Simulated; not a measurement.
TlF built on the zincblende prototype was relaxed with 5 functionals in a plane-wave code, cell and atoms free, the symmetry of the start kept (meshes: PBE 10×10×10, r2SCAN 6×6×6, PBEsol 6×6×6, LDA 6×6×6, HSE06 4×4×4). The cell comes from a prototype generator: it can be a known phase or a hypothetical one. Spin polarisation is off.

The PBE result:
```cif
data_structure
_symmetry_space_group_name_H-M 'F-43m'
_symmetry_Int_Tables_number 216
_cell_length_a 6.1577
_cell_length_b 6.1577
_cell_length_c 6.1577
_cell_angle_alpha 90.000
_cell_angle_beta 90.000
_cell_angle_gamma 90.000
_cell_volume 233.48
loop_
_atom_site_label
_atom_site_type_symbol
_atom_site_symmetry_multiplicity
_atom_site_Wyckoff_symbol
_atom_site_fract_x
_atom_site_fract_y
_atom_site_fract_z
_atom_site_occupancy
Tl1 Tl 4 a 0.00000 0.00000 0.00000 1
F1 F 4 d 0.25000 0.25000 0.75000 1
```

It is cubic, F-43m (No. 216); conventional cell a = 6.158 Å, 29.19 Å³ an atom. Around Tl lie 4 F at 2.67 Å; around F lie 4 Tl at 2.67 Å.

Problem. Order the functionals by the relaxed volume, smallest first.
A. HSE06
B. PBE
C. LDA
D. PBEsol
E. r2SCAN

Solution. C (25.12 Å³/atom), D (27.02 Å³/atom), E (27.35 Å³/atom), A (28.74 Å³/atom), B (29.19 Å³/atom).

Problem. What lattice does LDA give?

Solution. a = 5.858 Å; the volume differs by -13.9 % from PBE's. Tl has 4 F at 2.54 Å; F has 4 Tl at 2.54 Å.

Problem. What lattice does HSE06 give?

Solution. a = 6.126 Å; the volume differs by -1.5 % from PBE's. Tl has 4 F at 2.65 Å; F has 4 Tl at 2.65 Å.

Problem. Held at the r2SCAN cell, what mean stress does LDA find, and does its sign point to its own minimum?

Solution. Yes. LDA -2.26 GPa, and its relaxed volume is -8.1 % from r2SCAN's. Compression counts positive, so a positive stress asks for a larger cell.

Wall times with 2 atoms in the input: LDA single point, 1.2 s; PBE band structure, 1.6 s; PBEsol relaxation, 3 s; LDA relaxation, 3.1 s; r2SCAN relaxation, 6 s; PBE relaxation, 20 s; HSE06 relaxation, 30 s. They ran on 2 threads of Arm Neoverse V2. Launch command: `dft run input.yaml --threads 2 --pin off --max-ram 2211MiB --backend cpu --events-out ev --progress --plain --runs-dir out`. This isn't a like-for-like benchmark. The hosts were shared with other jobs. The program was a development build.
